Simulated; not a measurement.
The calculation used DFT PBE, scalar-relativistic, plane waves, PAW. Settings: cutoff 420 eV, Γ-centred meshes spaced at most about 0.3 Å⁻¹, and about 0.25 Å⁻¹ or finer for metals (2π included), Gaussian smearing. No spin polarisation.

Each guess is relaxed in cell and atoms at zero pressure, on a coarse mesh first where it starts far from rest and then on a converged one. The steps can't lower the symmetry of the start, but it can rise. Energies are static (0 K, no zero-point motion).

Two unrelaxed guesses for TaTi2Si3:

A.

```yaml
crystal:
  lattice:
    - [5.60104, 0.00000, 0.00000]
    - [-2.80052, 4.85064, 0.00000]
    - [0.00000, 0.00000, 3.24832]
  atoms:
    - { symbol: Ti, position: [0.66667, 0.33333, 0.50000] }
    - { symbol: Ti, position: [0.33333, 0.66667, 0.50000] }
    - { symbol: Ta, position: [0.00000, 0.00000, 0.50000] }
    - { symbol: Si, position: [0.00000, 0.50000, 0.00000] }
    - { symbol: Si, position: [0.50000, 0.50000, 0.00000] }
    - { symbol: Si, position: [0.50000, 0.00000, 0.00000] }
```

B.

```yaml
crystal:
  lattice:
    - [4.97514, 0.00000, 0.00000]
    - [-2.48757, 4.30860, 0.00000]
    - [0.00000, 0.00000, 3.92166]
  atoms:
    - { symbol: Ti, position: [0.33333, 0.66667, 0.00000] }
    - { symbol: Ti, position: [0.66667, 0.33333, 0.00000] }
    - { symbol: Ta, position: [0.00000, 0.00000, 0.00000] }
    - { symbol: Si, position: [0.50000, 0.00000, 0.50000] }
    - { symbol: Si, position: [0.50000, 0.50000, 0.50000] }
    - { symbol: Si, position: [0.00000, 0.50000, 0.50000] }
```

Question: Do they relax into the same structure? If not, which is lower?

Answer: Yes. Both fall into one structure. A: P6/mmm at 14.7 Å³/atom → P6/mmm at 15.6 Å³/atom; B: P6/mmm at 14.0 Å³/atom → P6/mmm at 15.6 Å³/atom. Conventional cell: a = 5.088 Å, c = 4.187 Å. Ti has 6 Si at 2.56 Å, 3 Ta at 2.94 Å and 3 Ti at 2.94 Å; around Ta lie 6 Ti at 2.94 Å and 12 Si at 3.29 Å; around Si lie 4 Si at 2.54 Å, 4 Ti at 2.56 Å and 4 Ta at 3.29 Å.

```
Ti Ta Si
1.0
     5.08755    0.00000    0.00000
    -2.54378    4.40595    0.00000
     0.00000    0.00000    4.18730
Ti Ta Si
2 1 3
Direct
  0.33333 0.66667 0.00000
  0.66667 0.33333 0.00000
  0.00000 0.00000 0.00000
  0.50000 0.00000 0.50000
  0.50000 0.50000 0.50000
  0.00000 0.50000 0.50000
```

Ends held by symmetry can be saddle points. This end isn't the lowest form computed: that has space group P-3m1 (No. 164) and lies 147 meV/atom below it. These runs have no spin–orbit coupling, which can matter for Ta. Some types were kept out of the candidates beforehand, so the set may lack a known form.
